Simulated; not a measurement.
**7 guesses for B₂SbP₃ and where they end**

Computed with DFT PBE, scalar-relativistic, plane waves, PAW. All cells share a 420 eV cutoff and Γ-centred k meshes spaced at most about 0.3 Å⁻¹ (about 0.25 or finer for metals, 2π included). No spin polarisation in the final relaxations.

Each guess was relaxed in cell and atoms at zero pressure, within the symmetry of its start. All energies are static (0 K, no zero-point motion). Coordination counts P atoms around B and Sb (those within 1.25 times the shortest such distance or 1.15 times the sum of covalent radii, 1.27 where that leaves under three; a plus sign parts nearer from farther groups; the shortest distance is added where it exceeds 1.18 times the sum of covalent radii).

```
guess      made from  start group  V start (Å³/atom)  end group  V end (Å³/atom)  coordination at the end  gap on mesh (eV)  E over the lowest end (meV/atom)
    1    random cell       P4/mmm               18.8     P4/mmm             17.4                B 2, Sb 4                 0                               738
    2  In3SbTe2 type        P-3m1               18.3      P-3m1             14.5   B 3+3, Sb 6 from 3.2 Å                 0                                 0
    3  Pr2GeRh3 type         R-3m               16.6       R-3m             17.6     B 3, Sb 6 from 3.1 Å                 0                               711
    4    random cell         P6mm               20.8          ?                ?                        ?                 ?                                 ?
    5  SrAl2Pt3 type       P6/mmm               17.3     P6/mmm             13.5    B 6, Sb 12 from 3.2 Å                 0                               403
    6    random cell       P6/mmm               17.1     P6/mmm             21.7  B 1, Sb 2+12 from 3.9 Å                 0                              1069
    7  Li3MnAs2 type        P-4m2               20.0     P4/mmm             15.2                B 4, Sb 6                 0                               255
```

Guess 4 as it starts:

```
B Sb P
1.0
     4.70537    0.00000    0.00000
    -2.35269    4.07497    0.00000
     0.00000    0.00000    6.50551
B Sb P
2 1 3
Direct
  0.33333 0.66667 0.47026
  0.66667 0.33333 0.47026
  0.00000 0.00000 0.54111
  0.33333 0.66667 0.87376
  0.66667 0.33333 0.87376
  0.00000 0.00000 0.24041
```

Question: Fill in the missing row: what does this guess relax into, and where does it rank?

Answer: It ends in space group P6mm (No. 183), with a = 4.366 Å, c = 5.584 Å, 15.4 Å³/atom and no gap. It lies 0.52 eV/atom over the lowest end, above guess 5 and below guess 3. The shortest distance is 1.96 Å (B–P) in this end and 1.99 Å (B–P) in the lowest (guess 2).

```cif
data_structure
_symmetry_space_group_name_H-M 'P6mm'
_symmetry_Int_Tables_number 183
_cell_length_a 4.3665
_cell_length_b 4.3665
_cell_length_c 5.5844
_cell_angle_alpha 90.000
_cell_angle_beta 90.000
_cell_angle_gamma 120.000
_cell_volume 92.21
loop_
_atom_site_label
_atom_site_type_symbol
_atom_site_symmetry_multiplicity
_atom_site_Wyckoff_symbol
_atom_site_fract_x
_atom_site_fract_y
_atom_site_fract_z
_atom_site_occupancy
B1 B 2 b 0.33333 0.66667 0.58088 1
Sb1 Sb 1 a 0.00000 0.00000 0.46307 1
P1 P 2 b 0.33333 0.66667 0.93103 1
P2 P 1 a 0.00000 0.00000 0.98266 1
```

The zero of energy is the elements' standard structures at the same level; no fitted shifts are applied. The references include black phosphorus.

Question: Is the lowest end bound against the elements?

Answer: No: its formation energy is +0.41 eV/atom. The separate elements lie lower, so it is unstable against them.

These runs have no spin–orbit coupling, which can matter for Sb. The reference form of P is held partly by dispersion forces, which this level lacks. Cells relaxed within their symmetry can be saddle points. A lower structure may well exist outside this small set. Some structure types and database cells were kept out of the candidates from the start, so a known form may be missing.

Time and hardware: 7 of the runs behind this (PBE cell relaxation; inputs of 6 atoms) took 2 to 5.3 min of wall time each (median 2.4 min), on one thread of Intel Xeon at 2.5 GHz (Skylake/Cascade Lake). Launch command: `dft run input.yaml --threads 1 --pin off --max-ram 2560MiB --backend cpu --events-out ev --progress --plain --runs-dir out`. The hosts were shared, and the program was a development build.
